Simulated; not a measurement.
Computed with an electronic-structure code, DFT PBE, scalar-relativistic, plane waves, PAW. All cells share a 420 eV cutoff and Γ-centred k meshes spaced about 0.3 Å⁻¹ or finer (0.25 for metals, 2π included). No spin polarisation.

A search over trial structures of Si3B4 gave this relaxed cell.

```
CELL_PARAMETERS angstrom
7.81858 0.00000 0.00000
-3.90929 6.77109 0.00000
0.00000 0.00000 3.41078
ATOMIC_POSITIONS crystal
Si 0.65319 0.61733 0.75000
Si 0.96414 0.34680 0.75000
Si 0.61733 0.96414 0.25000
Si 0.34680 0.38266 0.25000
Si 0.03586 0.65319 0.25000
Si 0.38266 0.03586 0.75000
B 0.57171 0.69266 0.25000
B 0.12095 0.42829 0.25000
B 0.69266 0.12095 0.75000
B 0.42829 0.30734 0.75000
B 0.87905 0.57171 0.75000
B 0.30734 0.87905 0.25000
B 0.33333 0.66667 0.25000
B 0.66667 0.33333 0.75000
```

Question: Is this structure dynamically stable?

Answer: As far as tested, yes. The phonons on a 1×1×2 q mesh of the computed 14-atom cell show no imaginary mode. (Phonon run: 6×6×10 k mesh, Gaussian smearing of 0.10 eV.) After random moves of the atoms it relaxes back. The optical modes at Γ run from 97 to 851 cm⁻¹. Si is surrounded by 3 B at 1.97–2.01 Å and 2 B at 2.17–2.27 Å; B on a site of symmetry m is surrounded by 1 B at 1.77 Å, 3 Si at 1.97–2.01 Å and 1 Si at 2.17 Å; B on a site of symmetry -6 has 3 B at 1.77 Å and 3 Si at 2.27 Å.

Phonons of metals hang on the k mesh and the smearing.

Wall times, where recorded: PBE cell relaxation (14 atoms), 99 s on one thread; PBE phonon run, 6.9 min on 3 threads. They ran on Intel Xeon Platinum 8488C (Sapphire Rapids). Launch command of the longer: `dft run input.yaml --threads 3 --pin off --max-ram 7680MiB --backend cpu --events-out ev --progress --plain --runs-dir out`. Each time covers all that its run computed. The hosts were shared, so the times are rough. The program was a development build.
